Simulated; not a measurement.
# In₂SbN (ordering on zincblende): the band gap by level of theory

All numbers come from an electronic-structure code. Note: simulated data, non-magnetic, for a generated structure that need not be the stable one.

Structure: In₂SbN, ordered on the zincblende lattice (I-42d) with 8 atoms a cell, at its r2SCAN minimum. Space group I-42d (No. 122), tetragonal; a = 5.823 Å, c = 11.045 Å in the conventional setting, 23.41 Å³ an atom. N is surrounded by 4 In at 2.21 Å; In is surrounded by 2 N at 2.21 Å and 2 Sb at 2.82 Å; Sb is surrounded by 4 In at 2.82 Å.

Relaxed lattice by functional, symmetry kept:
```csv
functional,k mesh,a (Å),c (Å),volume (Å³/atom)
PBE,6×6×6,5.906,11.078,24.15
r2SCAN,6×6×6,5.823,11.045,23.41
```

On this one geometry the levels give:
```csv
level,k mesh,gap (eV),kind,edges,least direct gap (eV)
PBE,6×6×6,none (overlap 0.05),–,–,–
PBE+SOC,6×6×6,none (overlap 0.03),–,–,–
r2SCAN,6×6×6,none (overlap 0.03),–,–,–
```
All runs use a smearing of 0.02 eV.
Wave cutoffs: 420 eV, 500 eV (r2SCAN).
Points off the special ones are mesh points or PBE's searched band edges, reused at the other levels.

With r2SCAN the bands overlap by 0.03 eV (counted from 1, band 46 peaks at S₀–Γ (0.50 of the way from S₀) and band 47 bottoms out at Γ): no gap. With PBE+SOC the bands overlap by 0.03 eV (counted from 1, band 92 peaks at S₀–Γ (0.50 of the way from S₀) and band 93 bottoms out at Γ): no gap. With so small a gap spin-orbit coupling can invert the bands, which the size of the gap doesn't show: the edges may have crossed and parted again.

No level opens a gap, but no hybrid is among them, and semilocal functionals can close a real gap.

Only the levels marked +SOC include spin-orbit coupling.

Run times: 5 timed runs behind this (inputs of 8 atoms) needed 26 to 97 s of wall time each (median 30 s), on 2 threads of AMD EPYC 7R13 (Zen 3), plus one NVIDIA H100 GPU for one of the runs. Among them: PBE band structure, 26 s on 2 threads; r2SCAN single point, 26 s on 2 threads; r2SCAN relaxation, 93 s on 2 threads; PBE relaxation, 97 s on 2 threads. The times give a sense of scale, and aren't a controlled comparison. The hosts were shared, so the times are rough. The program was a development build.
